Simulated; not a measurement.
An input and the part of its output that reports the observables at the nuclei.

The cell is an entry of the Crystallography Open Database (COD), its atoms then relaxed with PBE in this cell.

```yaml
crystal:
  lattice:
    - [4.99, 0.0, 0.0]
    - [0.0, 5.05, 0.0]
    - [-0.88509, 0.0, 5.12412]
  atoms:
    - { symbol: Ta, position: [0.2937587533, 0.0456424913, 0.2158613752] }
    - { symbol: Ta, position: [0.7062412467, 0.5456424913, 0.2841386248] }
    - { symbol: Ta, position: [0.7062412467, 0.9543575087, 0.7841386248] }
    - { symbol: Ta, position: [0.2937587533, 0.4543575087, 0.7158613752] }
    - { symbol: "N", position: [0.4428338273, 0.7558993288, 0.4797965159] }
    - { symbol: "N", position: [0.5571661727, 0.2558993288, 0.0202034841] }
    - { symbol: "N", position: [0.5571661727, 0.2441006712, 0.5202034841] }
    - { symbol: "N", position: [0.4428338273, 0.7441006712, 0.9797965159] }
    - { symbol: O, position: [0.0620946355, 0.3258169866, 0.3467165962] }
    - { symbol: O, position: [0.9379053645, 0.8258169866, 0.1532834038] }
    - { symbol: O, position: [0.9379053645, 0.6741830134, 0.6532834038] }
    - { symbol: O, position: [0.0620946355, 0.1741830134, 0.8467165962] }
kpoints:
  mp_grid: { grid: [6, 6, 6] }
scf:
  occupations: { method: fermi_dirac, width: 0.02 }
hamiltonian:
  xc: pbe
  pseudopotentials: { kind: paw_fr }
output:
  forces: true
  stress: true
  populations: true
  efg:
    quadrupole_moments_barn: { Ta: 3.17, "N": 0.02044, O: -0.02558 }
    contact_densities: true
magnetization:
  noncollinear: true
  spin_orbit: true
```

```sh
dft run input.yaml --threads 4 --pin off --max-ram 8192MiB --backend cpu --events-out ev --progress --plain --runs-dir out
```

Of the output, the block on the nuclei alone is shown; the set-up, the SCF iterations, energies, forces and stress are cut. One atom of each set with nearly equal values is shown.

```
--- PAW observables at the nuclei: V_zz in 10²¹ V/m², potentials from the cell's mean, atoms counted from 1 ---
  atom   1  Ta V_zz =   -13.333637   η = 0.7999   by run symmetry: allowed   C_q = -1022.0268 MHz
            electrostatic potential = -14545.858016 V   contact ρ = 8222994.617750 e/Å³
  atom   5  N  V_zz =    +1.112428   η = 0.4897   by run symmetry: allowed   C_q = +0.5498 MHz
            electrostatic potential = -524.151186 V   contact ρ = 1414.615996 e/Å³
  atom   9  O  V_zz =    -2.977580   η = 0.8731   by run symmetry: allowed   C_q = +1.8417 MHz
            electrostatic potential = -631.675504 V   contact ρ = 2156.760914 e/Å³
```

Hardware: 4 threads of Arm Neoverse V1 (aarch64; 8 cores open to the job, memory cap 8.0 GiB, no GPU), a shared host with a load of 0.5 a core. Wall time 2 min, CPU time 7.6 min, peak memory 2.3 GiB.

With these PAW files V_zz is typically within 2 to 3 % of all-electron values, but misses above 10 % occur on Ta.
